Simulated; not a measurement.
Level of theory: DFT PBE, scalar-relativistic, plane waves, PAW. Cutoff 420 eV, Γ-centred meshes of about 0.25 Å⁻¹ or finer for metals and 0.3 Å⁻¹ for insulators (2π included), Gaussian smearing. Collinear spin where magnetic atoms keep a moment.

These are static total energies at zero pressure.

Two relaxed structures of InCo₃N₄:

A. (ferromagnetic moments up to 0.7 μB)

```
In Co N
1.0
     2.71633    0.00000    0.00000
     0.00000    2.71633    0.00000
     0.00000    0.00000   14.68821
In Co N
1 3 4
Cartesian
  1.3582 1.3582 0.0000
  1.3582 1.3582 2.8305
  1.3582 1.3582 7.3441
  1.3582 1.3582 11.8577
  0.0000 0.0000 11.8339
  0.0000 0.0000 2.8543
  0.0000 0.0000 6.6909
  0.0000 0.0000 7.9973
```

B. (opposed, unequal moments up to 0.6 μB)

```
In Co N
1.0
     3.02616    0.00000    0.00000
     0.00000    3.02616    0.00000
     0.00000    0.00000    8.41305
In Co N
1 3 4
Direct
  0.00000 0.00000 0.00000
  0.50000 0.50000 0.71406
  0.00000 0.00000 0.50000
  0.50000 0.50000 0.28594
  0.00000 0.00000 0.27236
  0.50000 0.50000 0.00000
  0.00000 0.00000 0.72764
  0.50000 0.50000 0.50000
```

Question: Which would you expect to be lower, and how large is the difference?

Answer: B is lower, by 91 meV/atom. A has space group P4/mmm (No. 123), 13.5 Å³/atom and no gap on its mesh; B has In and Co ordered on rock salt sites, space group P4/mmm (No. 123), 9.6 Å³/atom and no gap. Counting N atoms around Co and In (those within 1.25 times the shortest such distance or 1.15 times the sum of covalent radii; a plus sign parts nearer from farther groups; the shortest distance is added where it is long for a bond; a slash parts the counts of unlike sites), A has In 8 from 3.4 Å, Co 4/8 and B has In 6, Co 1+4/2+4. A holds N–N pairs (shortest 1.31 Å); in B the shortest N–N distance is 2.87 Å. Their magnetic states differ too, which can make part of the margin. Even the lower one lies +0.64 eV/atom against the reference forms of the elements (uncorrected), so neither is stable at this level. Both come from trial cells of a structure search, whose lowest cell (P4/mmm, 15.2 Å³/atom) lies 254 meV/atom below the lower of the two.

Weakly bound directions are ill-defined at this level, which has no dispersion term (P4/mmm at 13.5 Å³/atom), and this can change margins and order among such cells. Another magnetic order may lie lower. Cells relaxed within their symmetry can be saddle points. Some types were kept out of the candidates beforehand, so the set may lack a known form.

Time and hardware: 3 of the runs behind this (PBE cell relaxation; inputs of 8 atoms) needed 5.1 to 22 min of wall time each, on one thread of Arm Neoverse V2. Launch command: `dft run input.yaml --threads 1 --pin off --max-ram 2560MiB --backend cpu --events-out ev --progress --plain --runs-dir out`. The hosts were shared, so the times are rough. The program was a development build.
